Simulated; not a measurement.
# Relaxing ZrNi in the CrB-type structure

**The experiment.** The Crystallography Open Database holds a cell as deposited of orthorhombic ZrNi (space group Cmcm), temperature not stated (1962): axes, shortest first, 3.268, 4.101, 9.937 Å, 16.65 Å³/atom.

The computed numbers are results of PBE, scalar-relativistic (collinear spin) in a plane-wave PAW code at 420 eV, Γ-centred 10×10×10 mesh, 0.05 eV Gaussian smearing. The datasets are the program's generated set soft_2.

The start was a prototype's sites filled with these elements; the Crystallography Open Database holds the compound in this structure.

Starting cell, 1 % over the database's volume:

```yaml
crystal:
  lattice:
    - [1.86215, -4.92079, 0.00000]
    - [1.86215, 4.92079, 0.00000]
    - [0.00000, 0.00000, 3.66977]
  atoms:
    - { symbol: Zr, position: [0.85475, 0.14525, 0.25000] }
    - { symbol: Zr, position: [0.14525, 0.85475, 0.75000] }
    - { symbol: Ni, position: [0.56400, 0.43600, 0.25000] }
    - { symbol: Ni, position: [0.43600, 0.56400, 0.75000] }
```

Starting moments (μB, in the order of the atoms): 0.0, 0.0, 0.8, 0.8.

The steps in volume:

```csv
run,level,k-mesh,kind,V (Å³/atom),P (GPa),E − E(final) (meV/atom),gap on the mesh (eV)
1,PBE,10×10×10,cell and atoms relaxed,16.80,0.0,0.0,metal
```

The cell is relaxed to zero pressure at this level.

The final structure (symmetry read at 0.01 Å). The structure is orthorhombic, space group Cmcm (No. 63). Conventional cell: a = 3.293 Å, b = 10.017 Å, c = 4.074 Å, α = 90.00°, β = 90.00°, γ = 90.00°. Zr (site symmetry m2m) has 7 Ni at 2.68 to 2.78 Å as nearest neighbours. Ni (site symmetry m2m) has 2 Ni at 2.63 Å and 7 Zr at 2.68 to 2.78 Å as nearest neighbours. (Shells end 15 % past the nearest neighbour.)

```json
{"atom": "Zr", "site": "4c", "symmetry": "m2m", "x": "0.5000", "y": "0.6387", "z": "0.2500"}
{"atom": "Ni", "site": "4c", "symmetry": "m2m", "x": "0.5000", "y": "0.9167", "z": "0.2500"}
```

None of 2 magnetic starts ended more than 0.5 meV/atom under the solution without spin polarisation. At the final geometry the gap, band path included, is zero (metallic) and no site carries a moment. Against the elements' standard states, run alike and uncorrected, the formation energy is -0.48 eV/atom. The runs in the table took roughly 21 core-minutes.

**Against experiment.** PBE gives 3.293, 4.074, 10.017 Å and 16.80 Å³/atom, +0.9 % in volume (+0.3 % in length) from the database's cell. The axes miss by +0.8 %, −0.7 %, +0.8 %, so errors cancel in the volume. PBE usually overestimates volumes by a few per cent.

Hardware for the timed run behind this: 2 threads of Intel Xeon Platinum 8175M (Skylake/Cascade Lake). The host was shared, and the program was a development build.
